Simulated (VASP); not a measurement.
# Al₂Pt: parallel tempering

Al₂Pt, Fm-3m (no. 225), 12 atoms in the cell. PBE, parallel tempering; PAW potentials Pt, Al (PBE set).

Ensemble: parallel tempering; Temperatures (K): 300, 330, 363, 399; Steps between swap attempts: 5.

## Input

01/INCAR:
```
GGA = PE
PREC = Normal
ENCUT = 240
EDIFF = 1e-05
NELMIN = 4
NELM = 60
ALGO = Fast
LREAL = Auto
LASPH = .TRUE.
ISMEAR = -1
SIGMA = 0.05
ISYM = 0
LWAVE = .FALSE.
LCHARG = .FALSE.
IBRION = 0
NSW = 232
POTIM = 2.0
ISIF = 2
RANDOM_SEED = 788261 0 0
MDALGO = 3
LANGEVIN_GAMMA = 10 10
IMAGES = 4
LTEMPER = .TRUE.
NTEMPER = 5
TEBEG = 300
TEEND = 300
```

02/INCAR:
```
GGA = PE
PREC = Normal
ENCUT = 240
EDIFF = 1e-05
NELMIN = 4
NELM = 60
ALGO = Fast
LREAL = Auto
LASPH = .TRUE.
ISMEAR = -1
SIGMA = 0.05
ISYM = 0
LWAVE = .FALSE.
LCHARG = .FALSE.
IBRION = 0
NSW = 232
POTIM = 2.0
ISIF = 2
RANDOM_SEED = 788262 0 0
MDALGO = 3
LANGEVIN_GAMMA = 10 10
IMAGES = 4
LTEMPER = .TRUE.
NTEMPER = 5
TEBEG = 330
TEEND = 330
```

03/INCAR:
```
GGA = PE
PREC = Normal
ENCUT = 240
EDIFF = 1e-05
NELMIN = 4
NELM = 60
ALGO = Fast
LREAL = Auto
LASPH = .TRUE.
ISMEAR = -1
SIGMA = 0.05
ISYM = 0
LWAVE = .FALSE.
LCHARG = .FALSE.
IBRION = 0
NSW = 232
POTIM = 2.0
ISIF = 2
RANDOM_SEED = 788263 0 0
MDALGO = 3
LANGEVIN_GAMMA = 10 10
IMAGES = 4
LTEMPER = .TRUE.
NTEMPER = 5
TEBEG = 363
TEEND = 363
```

04/INCAR:
```
GGA = PE
PREC = Normal
ENCUT = 240
EDIFF = 1e-05
NELMIN = 4
NELM = 60
ALGO = Fast
LREAL = Auto
LASPH = .TRUE.
ISMEAR = -1
SIGMA = 0.05
ISYM = 0
LWAVE = .FALSE.
LCHARG = .FALSE.
IBRION = 0
NSW = 232
POTIM = 2.0
ISIF = 2
RANDOM_SEED = 788264 0 0
MDALGO = 3
LANGEVIN_GAMMA = 10 10
IMAGES = 4
LTEMPER = .TRUE.
NTEMPER = 5
TEBEG = 399
TEEND = 399
```

INCAR:
```
SYSTEM = Al2Pt
GGA = PE ; PREC = Normal
ENCUT = 240 ; EDIFF = 1E-5
NELMIN = 4 ; NELM = 60
ALGO = Fast ; LREAL = Auto
LASPH = .True. ; ISMEAR = -1
SIGMA = 0.05 ; ISYM = 0
LWAVE = .False. ; LCHARG = .False.
IBRION = 0 ; NSW = 232
POTIM = 2.0 ; ISIF = 2
RANDOM_SEED = 788261 0 0 ; MDALGO = 3
LANGEVIN_GAMMA = 10 10 ; IMAGES = 4
LTEMPER = .True. ; NTEMPER = 5
TEBEG = 300 ; TEEND = 300
```

KPOINTS:
```
k-points
0
Monkhorst-Pack
  2 2 2
```

01/POSCAR:
```
Al2Pt
1.0
    5.9100000000      0.0000000000      0.0000000000
    0.0000000000      5.9100000000      0.0000000000
    0.0000000000      0.0000000000      5.9100000000
Pt Al
4 8
Direct
    0.0000000000      0.0000000000      0.0000000000
    0.0000000000      0.5000000000      0.5000000000
    0.5000000000      0.0000000000      0.5000000000
    0.5000000000      0.5000000000      0.0000000000
    0.2500000000      0.2500000000      0.7500000000
    0.2500000000      0.7500000000      0.7500000000
    0.2500000000      0.7500000000      0.2500000000
    0.2500000000      0.2500000000      0.2500000000
    0.7500000000      0.2500000000      0.2500000000
    0.7500000000      0.7500000000      0.2500000000
    0.7500000000      0.7500000000      0.7500000000
    0.7500000000      0.2500000000      0.7500000000
```

02/POSCAR:
```
Al2Pt
1.0
    5.9100000000      0.0000000000      0.0000000000
    0.0000000000      5.9100000000      0.0000000000
    0.0000000000      0.0000000000      5.9100000000
Pt Al
4 8
Direct
    0.0000000000      0.0000000000      0.0000000000
    0.0000000000      0.5000000000      0.5000000000
    0.5000000000      0.0000000000      0.5000000000
    0.5000000000      0.5000000000      0.0000000000
    0.2500000000      0.2500000000      0.7500000000
    0.2500000000      0.7500000000      0.7500000000
    0.2500000000      0.7500000000      0.2500000000
    0.2500000000      0.2500000000      0.2500000000
    0.7500000000      0.2500000000      0.2500000000
    0.7500000000      0.7500000000      0.2500000000
    0.7500000000      0.7500000000      0.7500000000
    0.7500000000      0.2500000000      0.7500000000
```

03/POSCAR:
```
Al2Pt
1.0
    5.9100000000      0.0000000000      0.0000000000
    0.0000000000      5.9100000000      0.0000000000
    0.0000000000      0.0000000000      5.9100000000
Pt Al
4 8
Direct
    0.0000000000      0.0000000000      0.0000000000
    0.0000000000      0.5000000000      0.5000000000
    0.5000000000      0.0000000000      0.5000000000
    0.5000000000      0.5000000000      0.0000000000
    0.2500000000      0.2500000000      0.7500000000
    0.2500000000      0.7500000000      0.7500000000
    0.2500000000      0.7500000000      0.2500000000
    0.2500000000      0.2500000000      0.2500000000
    0.7500000000      0.2500000000      0.2500000000
    0.7500000000      0.7500000000      0.2500000000
    0.7500000000      0.7500000000      0.7500000000
    0.7500000000      0.2500000000      0.7500000000
```

04/POSCAR:
```
Al2Pt
1.0
    5.9100000000      0.0000000000      0.0000000000
    0.0000000000      5.9100000000      0.0000000000
    0.0000000000      0.0000000000      5.9100000000
Pt Al
4 8
Direct
    0.0000000000      0.0000000000      0.0000000000
    0.0000000000      0.5000000000      0.5000000000
    0.5000000000      0.0000000000      0.5000000000
    0.5000000000      0.5000000000      0.0000000000
    0.2500000000      0.2500000000      0.7500000000
    0.2500000000      0.7500000000      0.7500000000
    0.2500000000      0.7500000000      0.2500000000
    0.2500000000      0.2500000000      0.2500000000
    0.7500000000      0.2500000000      0.2500000000
    0.7500000000      0.7500000000      0.2500000000
    0.7500000000      0.7500000000      0.7500000000
    0.7500000000      0.2500000000      0.7500000000
```

Commands:
```
cat potpaw_PBE.64/Pt/POTCAR potpaw_PBE.64/Al/POTCAR > POTCAR
mpirun -np 4 vasp_std > vasp.out
```

## Result

Mean potential energy by target temperature, over all images (they swap their temperatures):

| Target temperature (K) | Mean potential energy (eV/atom) |
|---|---|
| 300 | -5.2754 |
| 330 | -5.2694 |
| 363 | -5.2673 |
| 399 | -5.2635 |

01/OSZICAR:
```
N       E                     dE             d eps       ncg     rms          rms(c)
DAV:   1     0.150156022272E+03    0.15016E+03   -0.16939E+04   312   0.748E+02
DAV:   2    -0.572161294491E+02   -0.20737E+03   -0.19496E+03   395   0.169E+02
DAV:   3    -0.655329086624E+02   -0.83168E+01   -0.79091E+01   368   0.329E+01
DAV:   4    -0.656492476451E+02   -0.11634E+00   -0.11624E+00   347   0.447E+00
DAV:   5    -0.656521030152E+02   -0.28554E-02   -0.28545E-02   400   0.626E-01    0.170E+01
RMM:   6    -0.639640263447E+02    0.16881E+01   -0.99566E+00   312   0.135E+01    0.508E+00
RMM:   7    -0.637333716860E+02    0.23065E+00   -0.65343E-01   312   0.309E+00    0.305E+00
RMM:   8    -0.636478045469E+02    0.85567E-01   -0.20116E-01   312   0.171E+00    0.549E-01
RMM:   9    -0.636479833320E+02   -0.17879E-03   -0.47984E-02   312   0.778E-01    0.406E-01
RMM:  10    -0.636492639844E+02   -0.12807E-02   -0.11264E-02   320   0.317E-01    0.309E-01
RMM:  11    -0.636496558704E+02   -0.39189E-03   -0.17303E-03   312   0.158E-01    0.117E-01
RMM:  12    -0.636495923788E+02    0.63492E-04   -0.53454E-04   312   0.854E-02    0.241E-02
[... left out ...]
    215 T=   238. E= -.62814607E+02 F= -.63184136E+02 E0= -.63096521E+02  EK= 0.36953E+00 SP= 0.00E+00 SK= 0.00E+00
    231 T=   338. E= -.62705502E+02 F= -.63229250E+02 E0= -.63138503E+02  EK= 0.52375E+00 SP= 0.00E+00 SK= 0.00E+00
[... last step whole ...]
       N       E                     dE             d eps       ncg     rms          rms(c)
DAV:   1    -0.632537477943E+02   -0.24500E-01   -0.16483E-02   312   0.678E-01    0.368E-02
RMM:   2    -0.632538097056E+02   -0.61911E-04   -0.95700E-04   312   0.131E-01    0.178E-02
RMM:   3    -0.632538141410E+02   -0.44354E-05   -0.12087E-04   312   0.506E-02    0.107E-02
RMM:   4    -0.632538157173E+02   -0.15763E-05   -0.26009E-05   202   0.229E-02
    232 T=   382. E= -.62661227E+02 F= -.63253816E+02 E0= -.63162801E+02  EK= 0.59259E+00 SP= 0.00E+00 SK= 0.00E+00
```

Limits: 464 fs of 12 atoms are too short for converged averages.

VASP 6.6.1 took 697 s on 4 cores (AMD EPYC 9R45 (Zen 5)), a shared host.
